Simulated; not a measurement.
The cell is an ordered 4-atom cell of TlGaSe2 on the rocksalt lattice (R-3m); cell and atoms were relaxed with r2SCAN. It is trigonal, R-3m (No. 166); conventional cell a = 3.829 Å, c = 23.089 Å, 24.44 Å³ an atom. Around Tl lie 6 Se at 3.28 Å; around Ga lie 6 Se at 2.63 Å; around Se lie 3 Ga at 2.63 Å and 3 Tl at 3.28 Å.

```
CELL_PARAMETERS angstrom
1.91471 1.10546 7.69645
-1.91471 1.10546 7.69645
0.00000 -2.21092 7.69645
ATOMIC_POSITIONS crystal
Tl 0.00000 0.00000 0.00000
Ga 0.50000 0.50000 0.50000
Se 0.22817 0.22817 0.22817
Se 0.77183 0.77183 0.77183
```

The questions ask for values computed with an electronic-structure code on this geometry. The calculation is non-magnetic, and the structure need not be a phase that has been made.

Given (8×8×8 mesh): With LDA the bands overlap by 0.58 eV (counted from 1, band 29 peaks at T and band 30 bottoms out at L): no gap.

Question: What does PBE give for the gap (8×8×8 mesh)?

Answer: With PBE the bands overlap by 0.48 eV (counted from 1, band 29 peaks at T and band 30 bottoms out at L): no gap.

Question: How does the gap change from LDA to PBE+SOC (8×8×8)?

Answer: With PBE+SOC the bands overlap by 0.54 eV (counted from 1, band 58 peaks at T and band 59 bottoms out at L): no gap. Spin-orbit coupling itself accounts for -0.06 eV.

Question: What does r2SCAN give for the gap (8×8×8 mesh)?

Answer: With r2SCAN the bands overlap by 0.22 eV (counted from 1, band 29 peaks at T and band 30 bottoms out at L): no gap.

Only the levels marked +SOC include spin-orbit coupling.

Where bands overlap the cell is a metal at that level, and these k meshes limit energies, forces and stress.

Timing: 6 timed runs behind this (inputs of 4 atoms) took 15 s to 2.4 min of wall time each (median 64 s), on 2 threads of Arm Neoverse N1. Of these: LDA single point, 15 s; PBE band structure, 19 s; r2SCAN single point, 35 s; PBE relaxation, 2.3 min; r2SCAN relaxation, 2.4 min. Launch command: `dft run input.yaml --threads 2 --pin off --max-ram 2211MiB --backend cpu --events-out ev --progress --plain --runs-dir out`. Each time covers all that its run computed. The hosts were shared, and the program was a development build.
